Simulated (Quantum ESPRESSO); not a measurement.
# 1T-PbI2, 2 layers, AA stacking, stepped through the field along the normal, part 3 of 4

What law, if any, do the results for 1T-PbI2, 2 layers, AA stacking follow against the field along the normal?

Quantum ESPRESSO 7.5; plane-wave DFT, PBE, GBRV ultrasoft pseudopotentials.

So far. Step 2 (Variable-cell relaxation of the reference):  The last row is no step: it is a fresh SCF in the final cell with a new plane-wave basis, +1 meV from the row before.

## 5. Band structure, 0 V/Å

Bands along a path place the edges.

m0.bands.in

```
&control
  prefix = 'm0.bands'
  outdir = './out'
  pseudo_dir = './pseudo'
  calculation = 'bands'
  tefield = .true.
  dipfield = .true.
/
&system
  ibrav = 0
  nat = 6
  ntyp = 2
  ecutwfc = 40
  ecutrho = 200
  occupations = 'smearing'
  smearing = 'fd'
  degauss = 0.002
  edir = 3
  emaxpos = 0.97
  eopreg = 0.04
  eamp = 0.0
  nbnd = 34
/
&electrons
  conv_thr = 1e-07
  mixing_beta = 0.4
  electron_maxstep = 120
  mixing_mode = 'local-TF'
/
ATOMIC_SPECIES
  I   126.9045  i_pbe_v1.uspp.F.UPF
  Pb  207.2000  pb_pbe_v1.uspp.F.UPF
CELL_PARAMETERS angstrom
  4.55788566600000 0.00000000000000 0.00000000000000
  -2.27894283300000 3.94724477500000 0.00000000000000
  0.00000000000000 0.00000000000000 23.77770876400000
ATOMIC_POSITIONS crystal
  I   0.666666666700 0.333333333300 0.272615953800
  Pb  0.000000000000 0.000000000000 0.352398345100
  I   0.333333333300 0.666666666700 0.431979541000
  I   0.666666666700 0.333333333300 0.568020459000
  Pb  0.000000000000 0.000000000000 0.647601654900
  I   0.333333333300 0.666666666700 0.727384046200
K_POINTS crystal_b
4
  0.0000000000 0.0000000000 0.0000000000 10
  0.5000000000 0.0000000000 0.0000000000 10
  0.3333333333 0.3333333333 0.0000000000 10
  0.0000000000 0.0000000000 0.0000000000 1
```

Command:

```console
$ cp -r out/m0.scf.save out/m0.bands.save
$ cp out/m0.scf.xml out/m0.bands.xml
$ OMP_NUM_THREADS=1 mpirun -n 4 pw.x -nk 4 -in m0.bands.in > m0.bands.out
```

The log of the run:

```text
[banner, memory and clock lines left out]
Program PWSCF v.7.5 starts

          URL

     Presently no symmetry can be used with electric field

     Atomic positions and unit cell read from directory:
     ./out/m0.bands.save/

     G-vector sticks info

     bravais-lattice index     =            0
     lattice parameter (alat)  =       8.6132  a.u.
     unit-cell volume          =    2886.8491 (a.u.)^3
     number of atoms/cell      =            6
     number of atomic types    =            2
     number of electrons       =        56.00
     number of Kohn-Sham states=           34
     kinetic-energy cutoff     =      40.0000  Ry
     charge density cutoff     =     200.0000  Ry
     Exchange-correlation= SLA  PW   PBE  PBE
                           (   1   4   3   4   0   0   0)

     celldm(1)=   8.613156  celldm(2)=   0.000000  celldm(3)=   0.000000
     celldm(4)=   0.000000  celldm(5)=   0.000000  celldm(6)=   0.000000

     crystal axes: (cart. coord. in units of alat)
               a(1) = (   1.000000   0.000000   0.000000 )
               a(2) = (  -0.500000   0.866025   0.000000 )
               a(3) = (   0.000000   0.000000   5.216829 )

     reciprocal axes: (cart. coord. in units 2 pi/alat)
               b(1) = (  1.000000  0.577350 -0.000000 )
               b(2) = (  0.000000  1.154701  0.000000 )
               b(3) = (  0.000000 -0.000000  0.191687 )

     PseudoPot. # 1 for I  read from file:
     ./pseudo/i_pbe_v1.uspp.F.UPF
     Pseudo is Ultrasoft + core correction, Zval =  7.0
     Generated by new atomic code, or converted to UPF format
     Using radial grid of  893 points,  6 beta functions with:
                l(1) =   0
                l(2) =   0
                l(3) =   1
                l(4) =   1
                l(5) =   2
                l(6) =   2
     Q(r) pseudized with  8 coefficients,  rinner =    1.500   1.500   1.500
                                                       1.500   1.500

     PseudoPot. # 2 for Pb read from file:
     ./pseudo/pb_pbe_v1.uspp.F.UPF
     Pseudo is Ultrasoft + core correction, Zval = 14.0
     Generated by new atomic code, or converted to UPF format
     Using radial grid of  899 points,  6 beta functions with:
                l(1) =   0
                l(2) =   0
                l(3) =   1
                l(4) =   1
                l(5) =   2
                l(6) =   2
     Q(r) pseudized with  6 coefficients,  rinner =    1.000   1.000   1.000
                                                       1.000   1.000

     atomic species   valence    mass     pseudopotential
     I                 7.00   126.90450     I ( 1.00)
     Pb               14.00   207.20000     Pb( 1.00)

     No symmetry found

   Cartesian axes

     site n.     atom                  positions (alat units)
         1        I      tau(   1) = (   0.5000000   0.2886751   1.4221907  )
         2        Pb     tau(   2) = (   0.0000000   0.0000000   1.8384018  )
         3        I      tau(   3) = (  -0.0000000   0.5773503   2.2535633  )
         4        I      tau(   4) = (   0.5000000   0.2886751   2.9632654  )
         5        Pb     tau(   5) = (   0.0000000   0.0000000   3.3784269  )
         6        I      tau(   6) = (  -0.0000000   0.5773503   3.7946380  )

     number of k points=    31  Fermi-Dirac smearing, width (Ry)=  0.0020
                       cart. coord. in units 2pi/alat
        k(    1) = (   0.0000000   0.0000000   0.0000000), wk =   0.0645161
        k(    2) = (   0.0500000   0.0288675   0.0000000), wk =   0.0645161
        k(    3) = (   0.1000000   0.0577350   0.0000000), wk =   0.0645161
        k(    4) = (   0.1500000   0.0866025   0.0000000), wk =   0.0645161
        k(    5) = (   0.2000000   0.1154701   0.0000000), wk =   0.0645161
        k(    6) = (   0.2500000   0.1443376   0.0000000), wk =   0.0645161
        k(    7) = (   0.3000000   0.1732051   0.0000000), wk =   0.0645161
        k(    8) = (   0.3500000   0.2020726   0.0000000), wk =   0.0645161
        k(    9) = (   0.4000000   0.2309401   0.0000000), wk =   0.0645161
        k(   10) = (   0.4500000   0.2598076   0.0000000), wk =   0.0645161
        k(   11) = (   0.5000000   0.2886751   0.0000000), wk =   0.0645161
        k(   12) = (   0.4833333   0.3175426   0.0000000), wk =   0.0645161
        k(   13) = (   0.4666667   0.3464102   0.0000000), wk =   0.0645161
        k(   14) = (   0.4500000   0.3752777   0.0000000), wk =   0.0645161
        k(   15) = (   0.4333333   0.4041452   0.0000000), wk =   0.0645161
        k(   16) = (   0.4166667   0.4330127   0.0000000), wk =   0.0645161
        k(   17) = (   0.4000000   0.4618802   0.0000000), wk =   0.0645161
        k(   18) = (   0.3833333   0.4907477   0.0000000), wk =   0.0645161
        k(   19) = (   0.3666667   0.5196152   0.0000000), wk =   0.0645161
        k(   20) = (   0.3500000   0.5484828   0.0000000), wk =   0.0645161
        k(   21) = (   0.3333333   0.5773503   0.0000000), wk =   0.0645161
        k(   22) = (   0.3000000   0.5196152   0.0000000), wk =   0.0645161
        k(   23) = (   0.2666667   0.4618802   0.0000000), wk =   0.0645161
        k(   24) = (   0.2333333   0.4041452   0.0000000), wk =   0.0645161
        k(   25) = (   0.2000000   0.3464102   0.0000000), wk =   0.0645161
        k(   26) = (   0.1666667   0.2886751   0.0000000), wk =   0.0645161
        k(   27) = (   0.1333333   0.2309401   0.0000000), wk =   0.0645161
        k(   28) = (   0.1000000   0.1732051   0.0000000), wk =   0.0645161
        k(   29) = (   0.0666667   0.1154701   0.0000000), wk =   0.0645161
        k(   30) = (   0.0333333   0.0577350   0.0000000), wk =   0.0645161
        k(   31) = (   0.0000000   0.0000000   0.0000000), wk =   0.0645161

     Dense  grid:   137921 G-vectors     FFT dimensions: (  40,  40, 216)

     Smooth grid:    98755 G-vectors     FFT dimensions: (  36,  36, 192)

     Check: negative core charge=   -0.000004

     The potential is recalculated from file :
     ./out/m0.bands.save/charge-density

     negative rho (up, down):  3.310E-02 0.000E+00

     Adding external electric field

     Computed dipole along edir(3) :
        Dipole                0.0000 Ry au,          0.0001 Debye
        Dipole field          0.0000 Ry au,

        Potential amp.       -0.0000 Ry
        Total length         43.1360 bohr

     Starting wfcs are   34 randomized atomic wfcs

     Band Structure Calculation
     Davidson diagonalization with overlap

     ethr =  1.79E-10,  avg # of iterations = 51.8

     End of band structure calculation

          k = 0.0000 0.0000 0.0000 ( 12349 PWs)   bands (ev):

[...]
-16.4423 -16.4422 -16.3979 -16.3978 -16.3974 -16.3974 -16.3790 -16.3790
   -16.3785 -16.3784 -11.7444 -11.6931 -11.5860 -11.5615  -7.6467  -7.6313
    -3.4557  -3.2193  -2.4946  -2.1872  -2.1295  -2.0615  -1.6120  -1.3303
    -1.2497  -1.1255  -1.0632  -0.8207   2.6940   2.8956   3.4760   3.5209
     3.7052   4.0118

          k = 0.4833 0.3175 0.0000 ( 12366 PWs)   bands (ev):

   -16.4420 -16.4419 -16.3982 -16.3982 -16.3973 -16.3972 -16.3790 -16.3790
   -16.3786 -16.3786 -11.7424 -11.6915 -11.5853 -11.5611  -7.6475  -7.6327
    -3.4504  -3.2139  -2.4977  -2.2283  -2.1138  -2.0968  -1.6079  -1.3154
    -1.2661  -1.1217  -1.0635  -0.8058   2.7230   2.9079   3.4718   3.5359
     3.6880   4.0126

          k = 0.4667 0.3464 0.0000 ( 12324 PWs)   bands (ev):

   -16.4412 -16.4410 -16.3992 -16.3991 -16.3968 -16.3968 -16.3791 -16.3790
   -16.3790 -16.3789 -11.7365 -11.6867 -11.5830 -11.5599  -7.6500  -7.6369
    -3.4345  -3.1977  -2.5111  -2.3043  -2.1796  -2.1129  -1.5976  -1.3018
    -1.3014  -1.1448  -1.0154  -0.7724   2.8052   2.9421   3.4679   3.5730
     3.6406   4.0148

          k = 0.4500 0.3753 0.0000 ( 12332 PWs)   bands (ev):

   -16.4398 -16.4397 -16.4007 -16.4007 -16.3961 -16.3961 -16.3796 -16.3795
   -16.3792 -16.3792 -11.7269 -11.6791 -11.5796 -11.5583  -7.6541  -7.6437
    -3.4082  -3.1710  -2.5477  -2.3917  -2.2656  -2.1467  -1.5860  -1.3364
    -1.3310  -1.1722  -0.9188  -0.7400   2.9270   2.9914   3.4709   3.5746
     3.6275   4.0188

          k = 0.4333 0.4041 0.0000 ( 12322 PWs)   bands (ev):

   -16.4380 -16.4378 -16.4029 -16.4028 -16.3952 -16.3951 -16.3803 -16.3803
   -16.3794 -16.3793 -11.7140 -11.6689 -11.5755 -11.5566  -7.6597  -7.6526
    -3.3719  -3.1339  -2.6206  -2.4817  -2.3233  -2.2150  -1.5772  -1.4188
    -1.3398  -1.1783  -0.8101  -0.7214   3.0476   3.0656   3.4823   3.5087
     3.6958   4.0255

          k = 0.4167 0.4330 0.0000 ( 12324 PWs)   bands (ev):

   -16.4357 -16.4356 -16.4055 -16.4054 -16.3940 -16.3940 -16.3813 -16.3812
   -16.3796 -16.3795 -11.6983 -11.6569 -11.5711 -11.5554  -7.6666  -7.6632
    -3.3263  -3.0872  -2.7181  -2.5676  -2.3573  -2.3100  -1.5717  -1.5143
    -1.3281  -1.1757  -0.7215  -0.7098   3.1032   3.1805   3.4756   3.5023
     3.7700   4.0369

          k = 0.4000 0.4619 0.0000 ( 12312 PWs)   bands (ev):

   -16.4331 -16.4330 -16.4084 -16.4084 -16.3926 -16.3926 -16.3823 -16.3823
   -16.3798 -16.3798 -11.6806 -11.6437 -11.5672 -11.5554  -7.6745  -7.6742
    -3.2724  -3.0315  -2.8178  -2.6442  -2.4202  -2.3895  -1.5973  -1.5685
    -1.3034  -1.1719  -0.7390  -0.6284   3.1517   3.2181   3.5171   3.5304
     3.8387   4.0565

          k = 0.3833 0.4907 0.0000 ( 12290 PWs)   bands (ev):

   -16.4303 -16.4302 -16.4116 -16.4116 -16.3911 -16.3911 -16.3834 -16.3834
   -16.3801 -16.3800 -11.6618 -11.6305 -11.5646 -11.5570  -7.6857  -7.6821
    -3.2119  -2.9682  -2.9060  -2.7075  -2.5341  -2.4346  -1.6516  -1.5691
    -1.2735  -1.1702  -0.7678  -0.5702   3.1875   3.2045   3.5655   3.5933
     3.8918   4.0873

          k = 0.3667 0.5196 0.0000 ( 12292 PWs)   bands (ev):

   -16.4274 -16.4272 -16.4149 -16.4149 -16.3896 -16.3896 -16.3846 -16.3846
   -16.3803 -16.3803 -11.6429 -11.6188 -11.5638 -11.5606  -7.6953  -7.6891
    -3.1483  -2.9766  -2.8995  -2.7544  -2.6411  -2.4941  -1.6715  -1.5771
    -1.2438  -1.1729  -0.7985  -0.5346   3.1893   3.2070   3.6035   3.6466
     3.9251   4.1256

          k = 0.3500 0.5485 0.0000 ( 12294 PWs)   bands (ev):

   -16.4243 -16.4242 -16.4182 -16.4181 -16.3882 -16.3881 -16.3857 -16.3857
   -16.3805 -16.3805 -11.6256 -11.6113 -11.5650 -11.5648  -7.7021  -7.6944
    -3.0896  -3.0259  -2.8328  -2.7818  -2.7294  -2.5556  -1.6610  -1.5965
    -1.2178  -1.1816  -0.8213  -0.5176   3.1871   3.2098   3.6378   3.6664
     3.9407   4.1578

          k = 0.3333 0.5774 0.0000 ( 12285 PWs)   bands (ev):

   -16.4216 -16.4215 -16.4210 -16.4210 -16.3869 -16.3869 -16.3869 -16.3868
   -16.3806 -16.3806 -11.6132 -11.6132 -11.5666 -11.5666  -7.7047  -7.6964
    -3.0535  -3.0535  -2.7898  -2.7898  -2.7773  -2.5872  -1.6293  -1.6293
    -1.1969  -1.1969  -0.8295  -0.5134   3.1986   3.1986   3.6607   3.6607
     3.9446   4.1702

          k = 0.3000 0.5196 0.0000 ( 12277 PWs)   bands (ev):

   -16.4265 -16.4264 -16.4156 -16.4156 -16.3890 -16.3890 -16.3855 -16.3855
   -16.3801 -16.3801 -11.6507 -11.6241 -11.5619 -11.5566  -7.6922  -7.6857
    -3.0816  -3.0501  -2.8291  -2.7928  -2.6718  -2.4710  -1.7197  -1.5438
    -1.2362  -1.1688  -0.8023  -0.5197   3.1516   3.2419   3.6114   3.6530
     3.9346   4.1230

          k = 0.2667 0.4619 0.0000 ( 12315 PWs)   bands (ev):

   -16.4297 -16.4295 -16.4107 -16.4106 -16.3907 -16.3907 -16.3858 -16.3858
   -16.3791 -16.3791 -11.7197 -11.6754 -11.5645 -11.5429  -7.6512  -7.6482
    -3.1090  -3.0061  -2.8228  -2.7418  -2.4854  -2.2735  -1.7866  -1.5069
    -1.2257  -1.1591  -0.7437  -0.5233   3.1030   3.2641   3.5599   3.5764
     3.8996   4.0142

          k = 0.2333 0.4041 0.0000 ( 12307 PWs)   bands (ev):

   -16.4304 -16.4302 -16.4067 -16.4067 -16.3919 -16.3919 -16.3867 -16.3867
   -16.3789 -16.3789 -11.8113 -11.7518 -11.5828 -11.5426  -7.5824  -7.5811
    -3.0610  -2.9428  -2.6907  -2.6792  -2.2855  -2.0667  -1.7651  -1.5308
    -1.1747  -1.1408  -0.6759  -0.5197   3.0705   3.2375   3.4493   3.5153
     3.8356   3.8942

          k = 0.2000 0.3464 0.0000 ( 12345 PWs)   bands (ev):

   -16.4286 -16.4284 -16.4039 -16.4039 -16.3925 -16.3924 -16.3877 -16.3877
   -16.3800 -16.3800 -11.9170 -11.8446 -11.6165 -11.5582  -7.4940  -7.4891
    -2.9349  -2.8120  -2.6019  -2.4991  -2.0946  -1.8715  -1.6449  -1.5203
    -1.2148  -1.0518  -0.6057  -0.5127   3.0366   3.1919   3.2855   3.4345
     3.7623   3.7798

          k = 0.1667 0.2887 0.0000 ( 12327 PWs)   bands (ev):

   -16.4248 -16.4246 -16.4024 -16.4024 -16.3925 -16.3924 -16.3886 -16.3885
   -16.3823 -16.3822 -12.0270 -11.9444 -11.6618 -11.5871  -7.3991  -7.3832
    -2.7573  -2.5975  -2.4573  -2.3005  -1.9295  -1.6946  -1.4776  -1.4300
    -1.2596  -0.9936  -0.5355  -0.5014   2.9676   3.1041   3.1250   3.3310
     3.6417   3.6856

          k = 0.1333 0.2309 0.0000 ( 12331 PWs)   bands (ev):

   -16.4197 -16.4196 -16.4022 -16.4022 -16.3919 -16.3918 -16.3893 -16.3893
   -16.3850 -16.3849 -12.1313 -12.0411 -11.7124 -11.6239  -7.3113  -7.2773
    -2.5581  -2.3071  -2.2023  -2.1121  -1.8112  -1.5311  -1.3512  -1.2841
    -1.2508  -0.9752  -0.4782  -0.4775   2.8502   2.9421   2.9858   3.2490
     3.4664   3.5595

          k = 0.1000 0.1732 0.0000 ( 12363 PWs)   bands (ev):

   -16.4146 -16.4145 -16.4032 -16.4031 -16.3908 -16.3908 -16.3904 -16.3903
   -16.3869 -16.3869 -12.2213 -12.1256 -11.7613 -11.6620  -7.2404  -7.1842
    -2.3337  -1.9638  -1.9194  -1.8733  -1.7392  -1.3945  -1.3063  -1.1579
    -1.1375  -0.9925  -0.4719  -0.4380   2.6762   2.7693   2.8575   3.1552
     3.2999   3.3546

          k = 0.0667 0.1155 0.0000 ( 12357 PWs)   bands (ev):

   -16.4103 -16.4102 -16.4047 -16.4047 -16.3919 -16.3918 -16.3894 -16.3894
   -16.3876 -16.3876 -12.2902 -12.1910 -11.8017 -11.6947  -7.1906  -7.1133
    -2.1169  -1.7183  -1.6777  -1.6019  -1.5211  -1.3010  -1.2379  -1.0867
    -1.0608  -1.0102  -0.5730  -0.3998   2.4289   2.5079   2.8895   3.0488
     3.1471   3.1807

          k = 0.0333 0.0577 0.0000 ( 12325 PWs)   bands (ev):

   -16.4076 -16.4075 -16.4061 -16.4061 -16.3930 -16.3929 -16.3883 -16.3882
   -16.3878 -16.3877 -12.3334 -12.2321 -11.8282 -11.7168  -7.1618  -7.0696
    -2.0080  -1.5196  -1.4631  -1.3389  -1.3111  -1.2617  -1.0974  -1.0893
    -1.0426  -0.9735  -0.7934  -0.4025   2.1680   2.2811   2.9846   2.9871
     3.0331   3.0992

          k = 0.0000 0.0000 0.0000 ( 12349 PWs)   bands (ev):

   -16.4067 -16.4067 -16.4066 -16.4066 -16.3933 -16.3933 -16.3878 -16.3878
   -16.3878 -16.3878 -12.3481 -12.2462 -11.8375 -11.7245  -7.1525  -7.0548
    -1.9874  -1.3876  -1.3118  -1.3118  -1.2187  -1.2187  -1.0495  -1.0495
    -1.0306  -0.9708  -0.9708  -0.4241   2.0506   2.1897   2.9729   2.9729
     3.0671   3.0671

     XML data file, pseudopotentials, collected wavefunctions

                                        0.00s GPU  (     455 calls)
```

Elapsed: 1.8 min, on 4 MPI ranks of Arm Neoverse V1, shared host; peak memory 0.62 GiB; 7.1 min of CPU time.

This step gave:

- valence top, on the run's zero: -0.3977 eV
- gap by band count: 2.448 eV

Band numbers count within the set of bands kept for display. Electronic bands along the path, in eV, zero at the highest filled level of the SCF mesh; v1 is the highest filled band, c1 the lowest empty one:

```csv
point,v4,v3,v2,v1,c1,c2,c3,c4
Γ,-0.62,-0.56,-0.56,-0.01,2.47,2.60,3.39,3.39
halfway,-0.68,-0.55,-0.33,-0.06,2.97,3.27,3.76,3.84
M,-0.83,-0.71,-0.65,-0.41,3.11,3.31,3.89,3.94
halfway,-0.91,-0.76,-0.31,-0.30,3.52,3.60,3.89,3.92
K,-0.78,-0.78,-0.41,-0.10,3.61,3.61,4.08,4.08
halfway,-0.84,-0.58,-0.12,-0.09,3.38,3.52,3.54,3.75
Γ,-0.62,-0.56,-0.56,-0.01,2.47,2.60,3.39,3.39
```

Along this path the valence top lies between Γ and M and the conduction bottom at Γ.

## 6. Ground state, 0.05 V/Å

m1.scf.in

```
&control
  prefix = 'm1.scf'
  outdir = './out'
  pseudo_dir = './pseudo'
  calculation = 'scf'
  tprnfor = .true.
  tefield = .true.
  dipfield = .true.
/
&system
  ibrav = 0
  nat = 6
  ntyp = 2
  ecutwfc = 40
  ecutrho = 200
  occupations = 'smearing'
  smearing = 'fd'
  degauss = 0.002
  edir = 3
  emaxpos = 0.97
  eopreg = 0.04
  eamp = 0.00097235
  nbnd = 34
/
&electrons
  conv_thr = 1e-09
  mixing_beta = 0.4
  electron_maxstep = 120
  mixing_mode = 'plain'
  startingpot = 'file'
/
ATOMIC_SPECIES
  I   126.9045  i_pbe_v1.uspp.F.UPF
  Pb  207.2000  pb_pbe_v1.uspp.F.UPF
CELL_PARAMETERS angstrom
  4.55788566600000 0.00000000000000 0.00000000000000
  -2.27894283300000 3.94724477500000 0.00000000000000
  0.00000000000000 0.00000000000000 23.77770876400000
ATOMIC_POSITIONS crystal
  I   0.666666666700 0.333333333300 0.272615953800
  Pb  0.000000000000 0.000000000000 0.352398345100
  I   0.333333333300 0.666666666700 0.431979541000
  I   0.666666666700 0.333333333300 0.568020459000
  Pb  0.000000000000 0.000000000000 0.647601654900
  I   0.333333333300 0.666666666700 0.727384046200
K_POINTS automatic
  6 6 1 0 0 0
```

Command:

```console
$ cp -r out/m0.scf.save out/m1.scf.save
$ OMP_NUM_THREADS=1 mpirun -n 4 pw.x -nk 2 -in m1.scf.in > m1.scf.out
```

The log of the run:

```text
[banner, memory and clock lines left out]
Program PWSCF v.7.5 starts
[...]
number of electrons       =        56.00
     number of Kohn-Sham states=           34
     kinetic-energy cutoff     =      40.0000  Ry
     charge density cutoff     =     200.0000  Ry
[...]
number of k points=    20  Fermi-Dirac smearing, width (Ry)=  0.0020
[...]
Dense  grid:   137921 G-vectors     FFT dimensions: (  40,  40, 216)
[...]
The initial density is read from file :
[...]
negative rho (up, down):  3.310E-02 0.000E+00
[...]
Starting wfcs are   34 randomized atomic wfcs
[...]
negative rho (up, down):  3.293E-02 0.000E+00
[...]
estimated scf accuracy    <       0.00503361 Ry
[...]
negative rho (up, down):  3.291E-02 0.000E+00
[...]
estimated scf accuracy    <       0.02354478 Ry
[...]
negative rho (up, down):  3.284E-02 0.000E+00
[...]
estimated scf accuracy    <       0.00000302 Ry
[...]
negative rho (up, down):  3.290E-02 0.000E+00
[...]
estimated scf accuracy    <       0.00000281 Ry
[...]
negative rho (up, down):  3.294E-02 0.000E+00
[...]
estimated scf accuracy    <       0.00000131 Ry
[...]
negative rho (up, down):  3.306E-02 0.000E+00
[...]
estimated scf accuracy    <       0.00000101 Ry
[...]
negative rho (up, down):  3.309E-02 0.000E+00
[...]
estimated scf accuracy    <       0.00000006 Ry
[...]
negative rho (up, down):  3.310E-02 0.000E+00
[...]
estimated scf accuracy    <          9.0E-09 Ry
[...]
negative rho (up, down):  3.310E-02 0.000E+00
[...]
estimated scf accuracy    <          5.5E-09 Ry
[...]
negative rho (up, down):  3.309E-02 0.000E+00
[...]
Computed dipole along edir(3) :
        Dipole                0.1066 Ry au,          0.2710 Debye
        Dipole field          0.0005 Ry au,
        E field amplitude [Ha a.u.]:  9.7235E-04
        Potential amp.        0.0438 Ry
        Total length         43.1360 bohr
[...]
the Fermi energy is     0.4793 ev
!    total energy              =    -591.21002144 Ry
     estimated scf accuracy    <          8.5E-10 Ry
     smearing contrib. (-TS)   =      -0.00000000 Ry
     internal energy E=F+TS    =    -591.21002144 Ry
[...]
one-electron contribution =   -1058.75898480 Ry
     hartree contribution      =     549.32175486 Ry
     xc contribution           =    -320.30781891 Ry
     ewald contribution        =     238.53518528 Ry
     electric field correction =      -0.00015786 Ry
     convergence has been achieved in  10 iterations
     negative rho (up, down):  3.309E-02 0.000E+00
[...]
Total force =     0.005245     Total SCF correction =     0.000135
[...]
```

It took 69 s on 4 MPI ranks; peak memory 0.87 GiB; 4.6 min of CPU time.

Numbers from this step:

```
free energy                          : -8043.8221 eV
Fermi energy                         : 0.4793 eV
dipole along the normal              : 0.05642 e·Å
valence top, on the run's zero       : -0.4009 eV
conduction bottom, on the run's zero : 2.049 eV
gap by band count                    : 2.450 eV
```

(Part 3 of 4 ends here.)

[Logs are printed without paths, hosts, clocks, repeated set-up lines and the standing remarks that a program may print on its own settings, such as how far it seeks lower states.]

[Hosts, paths, dates, database ids (printed as entryN), source tags and the programs' standing remarks are cut or masked in the printed files.]

[Maps of the electrostatic potential energy from the unnamed code leave out the sawtooth potential of an applied field or a dipole correction, so their vacuum need not be flat; planar profiles and work functions include it.]
